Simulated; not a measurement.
KMnF3: input and output

Input file of the program:

```yaml
crystal:
  lattice:
    - [4.204898, 0.089546, -0.004294]
    - [0.089546, 4.313375, -0.012819]
    - [-0.004294, -0.012819, 4.273013]
  atoms:
    - { symbol: F, position: [0.497695, 0.018578, 0.960871] }
    - { symbol: F, position: [0.026771, 0.49571, 0.051449] }
    - { symbol: F, position: [0.990341, 0.033569, 0.537963] }
    - { symbol: K, position: [0.540267, 0.49685, 0.528302] }
    - { symbol: Mn, position: [0.997444, 0.009978, 0.037217], spin: 4.5, spin_axis: [-0.001, -0.003, 0.99999] }
kpoints:
  mp_grid: { grid: [4, 4, 4], shift: [0.0, 0.5, 0.5] }
magnetization:
  noncollinear: true
  spin_orbit: true
scf:
  occupations: { method: fermi_dirac }
  lower_state_search: "off"
  max_iter: 200
hamiltonian:
  pseudopotentials: { kind: paw_fr }
  xc: r2scan
basis:
  ecutwfc: 500
  fft_grid_basis: typed
output:
  forces: true
  stress: true
  eigenvalues: true
  populations: true
  elf: true
  write_potential: true
  volumetric_format: npy
  dos:
    e_range: [-12, 8]
    de: 0.05
    projected: { site_lists: { F: [F], K: [K], Mn: [Mn] } }
    method: { smearing: { sigma: 0.1, scheme: gaussian } }
checkpoint:
  read: saved_state
```

The saved state is an earlier solution for the same cell, perhaps on another mesh. Magnetic state (reached from a saved solution, and it need not be the lowest): Mn5 along (0.00, 0.00, 1.00).

Parts of the output:

```
Pseudopotentials: kind: paw_fr
Pseudopotential: F, paw_fr, valence charge 7, recommended cutoff 500 eV (meta_gga), F.paw#standard-fr
Pseudopotential: K, paw_fr, valence charge 9, recommended cutoff 500 eV (meta_gga), K.paw#standard-fr
Pseudopotential: Mn, paw_fr, valence charge 15, recommended cutoff 500 eV (meta_gga), Mn.paw#standard-fr
Functional definition: r2SCAN
  exchange = r2scan_x(k0 = k0, k1 = k1, a1 = a1)
  correlation = r2scan_c
Crystal: 5 atoms, lattice volume = 77.466 Å³
Basis set: ecut = 500 eV, 1965 PW (Γ), exchange–correlation on 128×128×128 points (64 copies of the dense FFT grid, shifted against one another)
Bands: 56, of which v1, the nominal top of the filled ones, is band 45 counted from 1 (44 counted from 0)
Symmetry: 1 space group operations
Magnetic group: BNS 1.1 (UNI 1), of the structure as read, at distance tolerance 4.3e-5 Å
k-points: 64
Initial density: read from a saved state, or passed on in memory by an earlier SCF of this step, an earlier step, the calling program or the single point that the run made first
Starting moments: Σ|m| = 4.5 μB on 1 of 5 sites; this step starts from the density that it was given
Functional: x = r2scan, c = r2scan; τ floored in thin density (d = 2e-4 eV/Å³)
SCF iter   1: F=-7879.8044 eV  Δρ=1.34e-2  dr2=7.03e-2  dr2_τ=3.04e3  dr2_m=1.78e-2  |M|=5.00e0 ∫|m|=5.03e0 μB
SCF iter   2: F=-7880.0367 eV  Δρ=8.13e-3  dr2=1.74e-2  dr2_τ=2.39e-2  dr2_m=1.09e-2  |M|=5.00e0 ∫|m|=5.01e0 μB  κ⁻¹=1.0e0(r=1)
SCF iter   3: F=-7880.0437 eV  Δρ=5.71e-3  dr2=6.59e-3  dr2_τ=1.05e-3  dr2_m=1.03e-4  |M|=5.00e0 ∫|m|=5.01e0 μB  defer=206  κ⁻¹=3.2e-3(r=2)
SCF iter   4: F=-7880.0469 eV  Δρ=2.71e-3  dr2=6.75e-4  dr2_τ=3.08e-4  dr2_m=1.94e-5  |M|=5.00e0 ∫|m|=5.01e0 μB  defer=206  κ⁻¹=3.2e-4(r=3)
SCF iter   5: F=-7880.0472 eV  Δρ=7.32e-4  dr2=5.38e-5  dr2_τ=2.12e-5  dr2_m=3.48e-6  |M|=5.00e0 ∫|m|=5.01e0 μB  defer=206
SCF iter   6: F=-7880.0473 eV  Δρ=5.14e-4  dr2=2.86e-5  dr2_τ=1.14e-5  dr2_m=1.54e-7  |M|=5.00e0 ∫|m|=5.01e0 μB  defer=206  κ⁻¹=1.0e0(r=1)
SCF iter   7: F=-7880.0473 eV  Δρ=2.11e-4  dr2=7.52e-6  dr2_τ=1.84e-6  dr2_m=6.90e-8  |M|=5.00e0 ∫|m|=5.01e0 μB  defer=206  κ⁻¹=2.5e-1(r=2)
SCF iter   8: F=-7880.0473 eV  Δρ=4.14e-5  dr2=1.30e-6  dr2_τ=3.20e-8  dr2_m=1.83e-8  |M|=5.00e0 ∫|m|=5.01e0 μB  defer=206  κ⁻¹=3.0e-2(r=3)
SCF iter   9: F=-7880.0473 eV  Δρ=2.50e-5  dr2=2.43e-7  dr2_τ=2.07e-8  dr2_m=4.30e-9  |M|=5.00e0 ∫|m|=5.01e0 μB  defer=206  κ⁻¹=7.8e-3(r=4)
SCF iter  10: F=-7880.0473 eV  Δρ=1.90e-5  dr2=1.10e-7  dr2_τ=1.25e-8  dr2_m=1.78e-10  |M|=5.00e0 ∫|m|=5.01e0 μB  κ⁻¹=7.3e-4(r=5)
SCF iter  11: F=-7880.0473 eV  Δρ=3.22e-6  dr2=1.15e-8  dr2_τ=2.51e-10  dr2_m=1.54e-10  |M|=5.00e0 ∫|m|=5.01e0 μB
Magnetization: |M| = 4.9984 μB,  M = (-0.0050, -0.0150, +4.9983) μB
Absolute magnetization: 5.0083 μB (∫|m|, with the PAW one-centre terms)
  site 0: m = (-0.0001, -0.0002, +0.0651) μB, |m| = 0.0651 μB  (R = 0.88 Å)
  site 1: m = (-0.0001, -0.0002, +0.0612) μB, |m| = 0.0612 μB  (R = 0.87 Å)
  site 2: m = (-0.0001, -0.0002, +0.0626) μB, |m| = 0.0626 μB  (R = 0.88 Å)
  site 3: m = (+0.0000, +0.0000, -0.0002) μB, |m| = 0.0002 μB  (R = 1.11 Å)
  site 4: m = (-0.0042, -0.0127, +4.2389) μB, |m| = 4.2389 μB  (R = 0.87 Å)
Free energy (F): -7880.0473 eV
Harris-Foulkes:  -7880.0473 eV  (|F-HF|=4.14e-9)
Internal energy: -7880.0473 eV  (E = F + TS)
E sigma→0 (E₀):  -7880.0473 eV
Entropy (-TS):    0.0000 eV (-0.000 meV/atom)
Fermi energy:    7.1188 eV
--- Per-component energies (eV) ---
  E_band       = -590.5534
  E_kinetic    = 1175.7582
  E_local      = -5053.1790  (includes V_loc(G=0)·N_el)
  E_nonlocal   = 490.3555
  E_hartree    = 2002.6002
  E_xc         = -478.3267
  E_vxc        = -692.2422  (∫ρ·V_xc dr)
  E_paw        = -2716.1661  (= ΣΔE_a)
  E_vpaw       = -564.5507  (= ΣTr[D̂ρ^β])
  E_aug_tail   = 0.0031  (compensation charges beyond the density's cutoff)
  E_vtau       = 48.1000  (kinetic-family band-sum trace: ∫τ·v_τ [+ j·A + Jᵃ·Aᵃ] dr)
  E_ewald      = -3300.5188
  E_core_change = -0.5736  (= ΣΔE_core)
  E_smearing   =  0.0000  (= −TS)
--- Stress (GPa, compression-positive) ---
       -2.7563      -1.2597      -0.2572
       -1.2597      -3.8213       0.0203
       -0.2572       0.0203      -3.5550
  P = ⅓ Tr σ = -3.3775 GPa (-33.775 kbar)
```

Origin: a strained cell with displaced atoms, so it need not be a known compound.

The run behind this (5 atoms in its input) needed 2.7 min of wall time on 2 threads (processor not recorded). The program was a development build.
